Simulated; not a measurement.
# Calculated with an electronic-structure code: LaGa₂, settings compared

Input:

```yaml
crystal:
  lattice:
    - [4.35594, 0.0, 0.0]
    - [-2.17797, 3.772356, 0.0]
    - [0.0, 0.0, 4.362046]
  atoms:
    - { symbol: Ga, position: [0.3333, 0.6667, 0.5] }
    - { symbol: Ga, position: [0.6666, 0.3333, 0.5] }
    - { symbol: La, position: [0.0, 0.0, 0.0] }
  symmetry: { tolerance: 0.0003 }
kpoints:
  mp_grid: { grid: [5, 5, 4], shift: [0, 0, 0] }
magnetization:
  spin_polarized: false
scf:
  occupations: { method: methfessel_paxton, width: 0.0905 }
hamiltonian:
  pseudopotentials: { kind: paw }
  xc: pbe
basis:
  ecutwfc: 420
output:
  forces: true
  stress: true
  eigenvalues: true
```

Launch command:

```bash
dft run input.yaml --threads 1 --pin off --max-ram 2560MiB --backend cpu --events-out ev --progress --plain --runs-dir out
```

Origin of the cell: a known structure type with other elements, at an estimated volume, so it need not be a known compound.

Output of this run (shortened):

```
SCF iter   1: F=—  HF=-13818.228786 eV  Δρ=1.27e-3  dr2=2.80e-3
SCF iter   2: F=—  HF=-13818.227732 eV  S|Δr|=    0.00e0  Δρ=7.73e-4  dr2=6.44e-4
SCF iter   3: F=—  HF=-13818.227664 eV  S|Δr|=    0.00e0  Δρ=3.93e-4  dr2=9.72e-5
SCF iter   4: F=—  HF=-13818.227611 eV  S|Δr|=    0.00e0  Δρ=1.15e-4  dr2=7.55e-6
SCF iter   5: F=—  HF=-13818.227623 eV  S|Δr|=    0.00e0  Δρ=3.37e-5  dr2=7.28e-7
SCF iter   6: F=-13818.227623 eV  HF=-13818.227623 eV  S|Δr|=    0.00e0  Δρ=5.96e-6  dr2=2.66e-8
SCF 1 converged in 6 iterations: F = -13818.227623 eV  dr2 = 2.66e-8
SCF converged after 6 iterations
Stability not checked: this state was not tested for a lower state beside it, because cold or Methfessel-Paxton smearing, or corrected tetrahedra, fill the levels in a way that the test cannot read (fill_not_monotonic; […]
Free energy (F): -13818.227623 eV
Harris-Foulkes:  -13818.227623 eV  (|F-HF|=6.56e-9)
Internal energy: -13818.227165 eV  (E = F + TS)
E sigma→0 (E₀):  -13818.227509 eV
Entropy (-TS):   -0.000459 eV (-0.153 meV/atom)
Fermi energy:    10.383531 eV
--- Per-component energies (eV) ---
  E_band       = -91.765656
  E_kinetic    = 423.491068
  E_local      = -4372.043426  (includes V_loc(G=0)·N_el)
  E_nonlocal   = 939.626811
  E_hartree    = 2030.109699
  E_xc         = -278.618208
  E_vxc        = -264.932454  (∫ρ·V_xc dr)
  E_paw        = -9389.215185  (= ΣΔE_a)
  E_vpaw       = -878.129629  (= ΣTr[D̂ρ^β])
  E_aug_tail   = -0.000241  (compensation charges beyond the density's cutoff)
  E_ewald      = -3171.577682
  E_smearing   = -0.000459  (= −TS)
  Σ components = -13818.227623   (vs F -13818.227623, Δ=0.00e0)
--- Forces (eV/Å), atoms counted from 1 ---
  atom   1  Ga    -0.000000     0.000000    -0.000000
  atom   2  Ga    -0.000000    -0.000000     0.000000
  atom   3  La    -0.000000     0.000000     0.000000
  max |Σ_I F_I| component: 7.40e-17 eV/Å
--- Stress (GPa, compression-positive) ---
       -0.641629       0.000000       0.000000
        0.000000      -0.641629       0.000000
        0.000000       0.000000       1.906477
  P = ⅓ Tr σ = 0.2077 GPa (2.077 kbar)
```

The same input was run again with these changes:

1. `hamiltonian.xc` pbe → r2scan; `kpoints.mp_grid.shift` [0, 0, 0] → [0.5, 0.5, 0.5]; `scf.algorithm` default → density_mixing
2. `hamiltonian.hubbard` default → { sites: [{ species: La, l: f, u_eff: 6.0 }], double_counting: fll }; `scf.occupations.method` methfessel_paxton → fermi_dirac; `scf.occupations.width` 0.0905 → 0.001
3. `kpoints.mp_grid.grid` [5, 5, 4] → [4, 4, 3]
4. `basis.ecutrho_ratio` default → 1; `scf.max_iter` default → 75

| run | end | SCF iterations | P (GPa) | max force component (eV/Å) | moment (μB) | ΔE(σ→0) (meV/atom) |
| --- | --- | --- | --- | --- | --- | --- |
| base | converged | 6 | 0.21 | 0.000 | – | 0 |
| 1 | converged | 7 | -0.36 | 0.055 | – | – |
| 2 | converged | 8 | 0.76 | 0.000 | – | – |
| 3 | converged | 6 | 0.05 | 0.000 | – | 25.97 |
| 4 | converged | 6 | 28.17 | 0.000 | – | -1237.35 |

Energies are compared only where functional, datasets, charge and starting cell are the same.

Not properties of the system: run 3 (too coarse or loose: `kpoints.mp_grid.grid` = [4, 4, 3]), run 4 (a density cutoff below four times the waves').

Caveats of the base run: no moments, though an odd count or open d shells may carry them; no spin-orbit coupling, though heavy elements are present; the k mesh is coarse if the cell is a metal.

Run 1: the cutoff lies below the datasets' advice; the k mesh keeps only part of the crystal's symmetry.
Run 4: the cutoff lies below the datasets' advice.

Time of the base run: 1.4 s on 1 thread of Intel(R) Xeon(R) Platinum 8488C (Sapphire Rapids), with other jobs on the host, peak memory 0.37 GiB, from the program's own first density.
